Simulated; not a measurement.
The calculation used DFT PBE, scalar-relativistic, plane waves, PAW. Settings: cutoff 420 eV, Γ-centred meshes spaced at most about 0.3 Å⁻¹, and about 0.25 Å⁻¹ or finer for metals (2π included), Gaussian smearing. No spin polarisation.

Each guess is relaxed in cell and atoms at zero pressure, on a coarse mesh first where it starts far from rest and then on a converged one. The steps can't lower the symmetry of the start, but it can rise. Energies are static (0 K, no zero-point motion).

Two unrelaxed guesses for As2Se:

A.

Space group Fd-3m:1 (No. 227). a = 8.834 Å, b = 8.834 Å, c = 8.834 Å, α = 90.00°, β = 90.00°, γ = 90.00°
| atom | site | symmetry | x | y | z |
| --- | --- | --- | --- | --- | --- |
| As | 16c | .-3m | 0.6250 | 0.8750 | 0.3750 |
| Se | 8b | -43m | 0.0000 | 0.0000 | 0.5000 |

B.

Space group Fm-3m (No. 225). a = 6.345 Å, b = 6.345 Å, c = 6.345 Å, α = 90.00°, β = 90.00°, γ = 90.00°
```csv
atom,site,symmetry,x,y,z
As,8c,-43m,0.2500,0.7500,0.7500
Se,4a,m-3m,0.0000,0.0000,0.0000
```

Task: Where do they end, and which end is lower?

Result: A ends lower, by 28 meV/atom. A: Fd-3m at 28.7 Å³/atom → Fd-3m at 20.4 Å³/atom; B: Fm-3m at 21.3 Å³/atom → Fm-3m (anti-fluorite type) at 23.3 Å³/atom. Counting Se atoms around As (those within 1.25 times the shortest such distance or 1.15 times the sum of covalent radii, 1.27 where that leaves under three; the shortest distance is added where it exceeds 1.18 times the sum of covalent radii), the end of A has As 6 from 3.3 Å and the end of B has As 4 from 2.8 Å. End of A. Conventional cell: a = 7.876 Å. Around As lie 6 As at 2.78 Å and 6 Se at 3.27 Å; around Se lie 12 As at 3.27 Å and 4 Se at 3.41 Å. End of B. Conventional cell: a = 6.535 Å. As is surrounded by 4 Se at 2.83 Å and 6 As at 3.27 Å; around Se lie 8 As at 2.83 Å.

Ends held by symmetry can be saddle points. Neither end is the lowest form computed: that has space group P-3m1 (No. 164) and lies 0.67 eV/atom below the better end. Even the lowest of the cells shown lies +0.62 eV/atom against the elements. For metals, differences of a few meV/atom aren't resolved. Some structure types and database cells were kept out of the candidates from the start, so a known form may be missing.
